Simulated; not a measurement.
An ordered 8-atom cell of Sc3BN4 on the wurtzite lattice (Amm2) (it has left that coordination) at its r2SCAN geometry, run at 3 levels of theory. No spin polarisation and no zero-point or thermal motion; the cell was built from a prototype and may be hypothetical.

The r2SCAN input:
```yaml
crystal:
  lattice:
    - [4.4367703384, 0.0, 0.025872295]
    - [0.0, 4.5146492351, 0.0]
    - [0.0365182121, 0.0, 4.4358572731]
  atoms:
    - { symbol: B, position: [-0.0604807447, 0.0, 0.6270680384] }
    - { symbol: Sc, position: [0.0672071551, 0.5, 0.2529386099] }
    - { symbol: Sc, position: [0.5650009747, 0.5, 0.7550643998] }
    - { symbol: Sc, position: [0.5524132563, 0.0, 0.2399438083] }
    - { symbol: "N", position: [0.6537925598, 0.0, 0.7562703523] }
    - { symbol: "N", position: [0.5675969306, 0.5, 0.2547960589] }
    - { symbol: "N", position: [0.0857622043, 0.5, 0.7726369008] }
    - { symbol: "N", position: [0.068707664, 0.0, 0.3412818318] }
kpoints:
  mp_grid: { grid: [6, 6, 6] }
  band_path:
    path:
      - [0.0, 0.0, 0.0]
      - [0.0, 0.5, 0.0]
      - [0.5, 0.5, 0.0]
      - [0.5, 0.0, 0.0]
      - [0.5, 0.0, 0.5]
      - [0.5, 0.5, 0.5]
      - [0.0, 0.5, 0.5]
      - [0.0, 0.0, 0.5]
      - [0.239583, 0.0, 0.002604]
      - [0.0, 0.1, 0.0]
    npoints: 1
hamiltonian:
  xc: r2scan
scf:
  occupations: { method: fixed }
  n_extra_bands: 6
output:
  forces: true
  stress: true
  eigenvalues: true
  write_density: true
  write_potential: true
  elf: true
  volumetric_format: npy
```

Main results, then, where recorded, the levels near the gap in eV from the Fermi energy (columns number the bands from 0), one row a point of the path (Γ, Z, D, B, A, E, C₂, Y₂, (0.240, 0, 0.003), Γ–Z (0.20)):
```
Crystal: 8 atoms, lattice volume = 88.848 Å³
Symmetry: 2 space group operations
Space group: Pm (ITA 6)
```
```
Basis set: ecut = 500 eV, 2249 PW (Γ)
k-points: 80 of 216 (time reversal used)
SCF 1 converged in 9 iterations: F = -8130.397482 eV  dr2 = 1.79e-8
Free energy (F): -8130.397482 eV
Fermi energy:    10.866199 eV
--- Forces (eV/Å), atoms counted from 1 ---
  atom   1  B       0.00083      0.00000    -0.00221
  atom   2  Sc      0.02404      0.00000      0.00144
  atom   3  Sc      0.01734      0.00000      0.00197
  atom   4  Sc    -0.00176      0.00000      0.00224
  atom   5  N       0.00082      0.00000      0.00076
  atom   6  N     -0.01437      0.00000    -0.00121
  atom   7  N     -0.02694      0.00000    -0.00192
  atom   8  N       0.00004      0.00000    -0.00106
--- Stress (GPa, compression-positive) ---
       -0.004675       0.000000       0.005227
        0.000000       0.005054       0.000000
        0.005226       0.000000      -0.004900
  P = ⅓ Tr σ = -0.0015 GPa (-0.015 kbar)
```
```tsv
band_25	band_26	band_27	band_28	band_29	band_30
-0.331	-0.178	0.000	0.856	1.038	1.427
-1.135	-0.369	-0.112	1.415	2.489	3.451
-2.193	-1.220	-0.692	2.685	3.584	3.955
-1.734	-0.969	-0.456	0.894	2.561	2.931
-2.416	-2.082	-1.338	2.892	3.310	3.358
-2.417	-2.264	-0.622	2.776	3.412	4.383
-2.192	-1.217	-0.692	2.686	3.584	3.955
-1.736	-0.967	-0.460	0.895	2.567	2.928
-1.311	-0.611	-0.321	0.816	1.806	2.341
-0.471	-0.158	-0.010	0.859	1.228	1.470
```

r2SCAN gives an indirect gap of 0.81 eV, from Γ to B–Γ (0.67 of the way from B); the least direct gap is 0.86 eV at Γ.

Question: Another run on the same cell gave
```
Basis set: ecut = 420 eV, 1751 PW (Γ)
k-points: 30 of 64 (time reversal used)
SCF 1 stopped early in 6 iterations: F = -8110.294425 eV  dr2 = 3.82e-6
SCF 2 stopped early in 7 iterations: F = -8111.135372 eV  dr2 = 7.34e-6
hybrid outer 1: dexx = +6.324e-2 eV, tail = 1.07e-4 eV
SCF 3 converged in 7 iterations: F = -8111.135208 eV  dr2 = 1.10e-9
hybrid outer 2: dexx = +4.945e-6 eV, tail = 3.63e-8 eV, Δε = 3.69e-3 eV, ΔF = 1.05e-2 eV/Å
Free energy (F): -8111.135208 eV
Fermi energy:    10.401742 eV
--- Forces (eV/Å), atoms counted from 1 ---
  atom   1  B     -0.00997      0.00000    -0.01321
  atom   2  Sc      0.00426      0.00000    -0.01558
  atom   3  Sc    -0.00154      0.00000    -0.01679
  atom   4  Sc      0.03410      0.00000      0.03802
  atom   5  N       0.07469      0.00000    -0.06658
  atom   6  N     -0.00580      0.00000      0.00601
  atom   7  N     -0.02835      0.00000    -0.00461
  atom   8  N     -0.06734      0.00000      0.07273
--- Stress (GPa, compression-positive) ---
       -1.591442       0.000000       0.228371
        0.000000      -1.003078       0.000000
        0.228370       0.000000      -1.592759
  P = ⅓ Tr σ = -1.3958 GPa (-13.958 kbar)
```
```tsv
band_25	band_26	band_27	band_28	band_29	band_30
-0.128	-0.116	0.000	1.563	1.833	2.178
-1.055	-0.343	-0.125	2.173	3.419	4.510
-2.312	-1.331	-0.620	3.640	4.676	5.066
-1.774	-1.056	-0.344	1.704	3.513	3.798
-2.532	-2.201	-1.328	3.921	4.390	4.448
-2.533	-2.410	-0.530	3.808	4.324	5.480
-2.311	-1.328	-0.621	3.642	4.676	5.065
-1.775	-1.055	-0.348	1.705	3.519	3.794
-1.383	-0.631	-0.171	1.583	2.691	3.159
-0.303	-0.095	-0.010	1.593	2.033	2.226
```
Which level of theory and mesh gave it?

Answer: It is HSE06, judged by the exchange loop and the size of the gap (a near hybrid could fit too), on 4×4×4; the blocks that differ from the first input, but for the band path:
```yaml
kpoints:
  mp_grid: { grid: [4, 4, 4] }
hamiltonian:
  xc: hse06
```
With HSE06 the gap is 1.56 eV and direct, at Γ. The mean pressure at these positions is -1.4 GPa, compression counted positive. The stress of a hybrid is loosely converged here.

Question: Another run on the same cell gave
```
Basis set: ecut = 420 eV, 1751 PW (Γ)
k-points: 30 of 64 (time reversal used)
SCF 1 stopped early in 6 iterations: F = -8110.292565 eV  dr2 = 3.83e-6
SCF 2 stopped early in 7 iterations: F = -8112.160508 eV  dr2 = 1.66e-5
hybrid outer 1: dexx = +8.830e-2 eV, tail = 1.44e-4 eV
SCF 3 converged in 8 iterations: F = -8112.160733 eV  dr2 = 9.83e-10
hybrid outer 2: dexx = +1.396e-5 eV, tail = 6.43e-8 eV, Δε = 5.48e-3 eV, ΔF = 1.50e-2 eV/Å
SCF 4 converged in 3 iterations: F = -8112.160734 eV  dr2 = 7.02e-11
hybrid outer 3: dexx = +6.333e-9 eV, tail = 1.97e-10 eV, Δε = 1.06e-4 eV, ΔF = 8.20e-5 eV/Å
Free energy (F): -8112.160734 eV
Fermi energy:    10.053271 eV
--- Forces (eV/Å), atoms counted from 1 ---
  atom   1  B     -0.01580      0.00000    -0.01902
  atom   2  Sc      0.00652      0.00000    -0.02403
  atom   3  Sc    -0.01015      0.00000    -0.01460
  atom   4  Sc      0.03415      0.00000      0.03808
  atom   5  N       0.08316      0.00000    -0.07086
  atom   6  N     -0.00269      0.00000      0.00913
  atom   7  N     -0.02359      0.00000      0.00016
  atom   8  N     -0.07157      0.00000      0.08117
--- Stress (GPa, compression-positive) ---
       -1.658588       0.000000       0.244665
        0.000000      -0.989090       0.000000
        0.244664       0.000000      -1.659391
  P = ⅓ Tr σ = -1.4357 GPa (-14.357 kbar)
```
```tsv
band_25	band_26	band_27	band_28	band_29	band_30
-0.124	-0.104	0.000	2.246	2.526	2.860
-1.088	-0.344	-0.128	2.858	4.135	5.243
-2.360	-1.369	-0.648	4.363	5.408	5.797
-1.797	-1.087	-0.355	2.399	4.227	4.514
-2.583	-2.251	-1.373	4.647	5.123	5.180
-2.584	-2.463	-0.554	4.533	5.039	6.214
-2.359	-1.366	-0.648	4.365	5.408	5.796
-1.799	-1.085	-0.359	2.399	4.234	4.511
-1.411	-0.646	-0.170	2.272	3.402	3.863
-0.296	-0.086	-0.011	2.273	2.728	2.908
```
Which level of theory and mesh gave it?

Answer: It is PBE0, judged by the exchange loop and the size of the gap (a near hybrid could fit too), on 4×4×4; the blocks that differ from the first input, but for the band path:
```yaml
kpoints:
  mp_grid: { grid: [4, 4, 4] }
hamiltonian:
  xc: pbe0
```
The PBE0 gap is direct at Γ: 2.25 eV. The mean pressure at these positions is -1.4 GPa, compression counted positive. The stress of a hybrid is loosely converged here.

The hybrids run on coarser meshes, which limits their stresses and small splittings of levels.

Totals of different functionals can't be compared.

Wall-clock times with 8 atoms in the input: PBE band structure, 12 s; r2SCAN single point, 23 s; PBE0 single point, 2.1 min; HSE06 single point, 2.2 min; PBE relaxation, 2.3 min; r2SCAN relaxation, 4.9 min. They ran on 4 threads of Arm Neoverse V1. Launch command: `dft run input.yaml --threads 4 --pin off --max-ram 6451MiB --backend cpu --events-out ev --progress --plain --runs-dir out`. The times give a sense of scale, and aren't a controlled comparison. The hosts were shared with other jobs. The program was a development build.
